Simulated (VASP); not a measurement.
Here is a VASP 6.6.1 calculation.

INCAR

```
SYSTEM = TiAs
ALGO = Fast ; EDIFF = 1E-6
EDIFFG = -0.01 ; ENCUT = 600
GGA = PS ; IBRION = 2
ISIF = 3 ; ISMEAR = -1
LASPH = .True. ; LCHARG = .False.
LDAU = .True. ; LDAUJ = 0 0
LDAUL = 2 -1 ; LDAUPRINT = 1
LDAUTYPE = 2 ; LDAUU = 6 0
LMAXMIX = 4 ; LREAL = .False.
LWAVE = .False. ; NELM = 100
NSW = 60 ; PREC = Accurate
SIGMA = 0.05
```

KPOINTS

```
k-points
0
Gamma
  5 5 4
  0 0 0
```

File POSCAR:

```
TiAs
1.0
    3.5941400000      0.0000000000      0.0000000000
    0.0000000000      3.5941400000      0.0000000000
    0.0000000000      0.0000000000      5.3499900000
Ti As
2 2
Direct
    0.0000000000      0.5000000000      0.6929400000
    0.5000000000      0.0000000000      0.3070600000
    0.0000000000      0.5000000000      0.2082400000
    0.5000000000      0.0000000000      0.7917600000
```

Potentials or basis: VASP PAW PBE potentials, release 64 (Ti_sv, As).

Command:

```console
$ cat potpaw_PBE.64/Ti_sv/POTCAR potpaw_PBE.64/As/POTCAR > POTCAR
$ mpirun -np 1 vasp_std > vasp.out
```

(1) What does it give for the relaxed volume?

(2) Estimate the space group after relaxing (to 0.05 Å).

(3) Estimate the band gap on the k mesh.

(4) Estimate the relaxed cell.

Results:

(1) 17.69 Å³/atom.

(2) P4/nmm (No. 129).

(3) none (metal or under the smearing width).

(4) a = 3.606 Å, b = 3.606 Å, c = 5.440 Å, α = 90.00°, β = 90.00°, γ = 90.00°.

Caveat: the PAW data sets were made with another functional, which shifts forces and pressure a little; U without spin polarisation on a metal has little footing; the U is typed as a test and isn't derived for this compound.

Cost: the PBEsol+U cell relaxation behind this (4 atoms in its input) took 13 min on one MPI rank of Intel Xeon Platinum 8488C (Sapphire Rapids). The host was shared with other jobs.
